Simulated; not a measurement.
Method: DFT PBE, scalar-relativistic, plane waves, PAW. All cells share a 420 eV cutoff and Γ-centred k meshes spaced at most about 0.3 Å⁻¹ (about 0.25 or finer for metals, 2π included). Collinear spin in cells that started with moments and kept them past the coarse steps, no spin elsewhere.

These are static total energies at zero pressure. All come from trial cells, and lower structures may exist.

Question: These unrelaxed guesses for MnPdC6N6 are each relaxed within their symmetry. Order them by the energy at which they end, lowest first.
1.

```
Mn Pd C N
1.0
     0.00000    5.13800    5.13800
     5.13800    0.00000    5.13800
     5.13800    5.13800    0.00000
Mn Pd C N
1 1 6 6
Cartesian
  5.1380 5.1380 5.1380
  0.0000 0.0000 0.0000
  1.9380 5.1380 5.1380
  5.1380 1.9380 5.1380
  5.1380 5.1380 1.9380
  8.3380 5.1380 5.1380
  5.1380 8.3380 5.1380
  5.1380 5.1380 8.3380
  3.1080 5.1380 5.1380
  5.1380 3.1080 5.1380
  5.1380 5.1380 3.1080
  7.1680 5.1380 5.1380
  5.1380 7.1680 5.1380
  5.1380 5.1380 7.1680
```

2.

```
Mn Pd C N
1.0
     0.00000    5.13800    5.13800
     5.13800    0.00000    5.13800
     5.13800    5.13800    0.00000
Mn Pd C N
1 1 6 6
Cartesian
  0.0000 0.0000 0.0000
  5.1380 5.1380 5.1380
  1.9380 5.1380 5.1380
  5.1380 1.9380 5.1380
  5.1380 5.1380 1.9380
  8.3380 5.1380 5.1380
  5.1380 8.3380 5.1380
  5.1380 5.1380 8.3380
  3.1080 5.1380 5.1380
  5.1380 3.1080 5.1380
  5.1380 5.1380 3.1080
  7.1680 5.1380 5.1380
  5.1380 7.1680 5.1380
  5.1380 5.1380 7.1680
```

Answer: 1 (ends in Fm-3m, 0 meV/atom), 2 (ends in Fm-3m, 124 meV/atom). Even the lowest end lies +0.44 eV/atom against the elements.

Another magnetic order may lie lower. Cells relaxed within their symmetry can be saddle points. Some candidate types were left out of the draw beforehand, so a known form may be missing.

Of two of the runs behind this (PBE cell relaxation; inputs of 14 atoms), the shorter took 71 s of wall time and the longer 3.7 min, on one thread of Intel Xeon 6975P-C (Granite Rapids). Launch command: `dft run input.yaml --threads 1 --pin off --max-ram 2560MiB --backend cpu --events-out ev --progress --plain --runs-dir out`. The hosts were shared, and the program was a development build.
